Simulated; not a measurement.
## LuN: from pressures at one cell to lattice constants

```cif
data_structure
_symmetry_space_group_name_H-M 'Fm-3m'
_symmetry_Int_Tables_number 225
_cell_length_a 4.7616
_cell_length_b 4.7616
_cell_length_c 4.7616
_cell_angle_alpha 90.000
_cell_angle_beta 90.000
_cell_angle_gamma 90.000
_cell_volume 107.96
loop_
_atom_site_label
_atom_site_type_symbol
_atom_site_symmetry_multiplicity
_atom_site_Wyckoff_symbol
_atom_site_fract_x
_atom_site_fract_y
_atom_site_fract_z
_atom_site_occupancy
Lu1 Lu 4 a 0.00000 0.00000 0.00000 1
N1 N 4 b 0.50000 0.00000 0.00000 1
```

The runs use the primitive cell with vectors (0.000, 2.381, 2.381), (2.381, 0.000, 2.381), (2.381, 2.381, 0.000) Å, to which the k mesh refers.

Symmetry: Fm-3m, No. 225, cubic system. The conventional cell has a = 4.762 Å, b = 4.762 Å, c = 4.762 Å, α = 90.00°, β = 90.00°, γ = 90.00°. Around Lu (site symmetry m-3m) lie 6 N at 2.38 Å. N (site symmetry m-3m) is surrounded by 6 Lu at 2.38 Å.

The cell was built from the rocksalt type and relaxed in the same program, and has space group Fm-3m; it needn't be a known or the stable phase.

No spin–orbit coupling, which matters for the heavy atoms here.

All-electron LAPW, scalar-relativistic.

The runs use a Γ-centred 12×12×12 k mesh, Fermi–Dirac smearing of 0.05 eV, basis error target 0.5 meV/atom, no spin polarisation.

With PBE, a Birch–Murnaghan fit over five volumes gives V0 = 13.50 Å³/atom, B0 = 169.6 GPa and B0′ = 4.00. At the listed cell (13.49 Å³/atom) the functionals give these pressures:

| functional | P (GPa) |
| --- | --- |
| PBE | 0.06 |
| LDA | -11.61 |
| PBEsol | -6.46 |
| r²SCAN | -2.85 |

Task: Taking the stiffness at this cell, B = B0 + B0′P = 169.8 GPa, to hold for all functionals, estimate each one's zero-pressure volume for this shape.

Result: Murnaghan's form from the cell, V0 = V (1 − B0′P/B)^(−1/B0′), gives LDA 12.70, PBEsol 13.03, r²SCAN 13.28 Å³/atom, against 13.50 for PBE; in length, LDA -2.0 %, PBEsol -1.2 %, r²SCAN -0.6 % from PBE. Each functional's own stiffness differs, by 20 to 30 % at times, and the shifts of volume are uncertain by as much.

Timing: 8 timed runs behind this (inputs of 2 atoms) needed 13 to 26 s of wall time each (median 18 s), on one thread of Intel Xeon Platinum 8488C (Sapphire Rapids), where recorded. Some hosts were shared, and the program was a development build.
